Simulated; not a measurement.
Theory: DFT PBE, scalar-relativistic, plane waves, PAW. All cells share a 420 eV cutoff and Γ-centred k meshes spaced about 0.3 Å⁻¹ or finer (0.25 for metals, 2π included). No spin polarisation.

Temperature and zero-point effects are left out.

Two relaxed structures of HfPd2N4:

A.

Space group Fd-3m:1 (No. 227). a = 8.765 Å, b = 8.765 Å, c = 8.765 Å, α = 90.00°, β = 90.00°, γ = 90.00°
```json
{"atom": "Hf", "site": "8a", "symmetry": "-43m", "x": "0.5000", "y": "0.0000", "z": "0.5000"}
{"atom": "Pd", "site": "16d", "symmetry": ".-3m", "x": "0.1250", "y": "0.8750", "z": "0.3750"}
{"atom": "N", "site": "32e", "symmetry": ".3m", "x": "0.1365", "y": "0.8635", "z": "0.1365"}
```

B.

Space group I-42d (No. 122). a = 8.430 Å, b = 8.430 Å, c = 4.612 Å, α = 90.00°, β = 90.00°, γ = 90.00°
```csv
atom,site,symmetry,x,y,z
Hf,4a,-4..,0.0000,0.5000,0.2500
Pd,8d,.2.,0.7500,0.3346,0.8750
N,16e,1,0.7114,0.5089,0.2369
```

Question: Which form is favoured at zero pressure, and by what margin per atom?

Answer: B is lower, by 69 meV/atom. A has the spinel type, space group Fd-3m (No. 227), 12.0 Å³/atom and a gap of 1.13 eV on its mesh; B has space group I-42d (No. 122), 11.7 Å³/atom and no gap. Counting N atoms around Hf and Pd (those within 1.25 times the shortest such distance or 1.15 times the sum of covalent radii, 1.27 where that leaves under three; a plus sign parts nearer from farther groups), A has Hf 4, Pd 6 and B has Hf 4+4, Pd 4. B holds N–N pairs (shortest 1.43 Å); in A the shortest N–N distance is 2.81 Å. Even the lower one lies +0.18 eV/atom against the reference forms of the elements (uncorrected), so neither is stable at this level. In A, Hf has 4 N at 2.07 Å; Pd is surrounded by 6 N at 2.10 Å; N has 1 Hf at 2.07 Å and 3 Pd at 2.10 Å. In B, Hf has 4 N at 2.16 Å, 4 N at 2.44 Å and 4 Pd at 3.06 Å; Pd is surrounded by 4 N at 2.13–2.25 Å, 2 Pd at 2.71 Å, 4 N at 2.90–2.98 Å and 2 Hf at 3.06 Å; N has 1 N at 1.43 Å, 2 Pd at 2.13–2.25 Å, 1 Hf at 2.16 Å and 1 Hf at 2.44 Å. Both come from trial cells of a structure search.

These runs have no spin–orbit coupling, which can matter for Hf. Kohn–Sham gaps at this level usually fall short of measured ones. Trial moments fell under 0.15 μB along the way in I-42d; another start might hold them. With atoms moved at random, A came back. B had no clear such test and can be a saddle point.

Wall time of the runs with 14 atoms in the input, where recorded: PBE single point (2 runs), 34 to 44 s each; PBE cell relaxation (2 runs), 39 s to 3.4 min each. They ran on one thread of Intel Xeon 6975P-C (Granite Rapids). Launch command: `dft run input.yaml --threads 1 --pin off --max-ram 2560MiB --backend cpu --events-out ev --progress --plain --runs-dir out`. Each time covers all that its run computed. The hosts were shared, so the times are rough. The program was a development build.
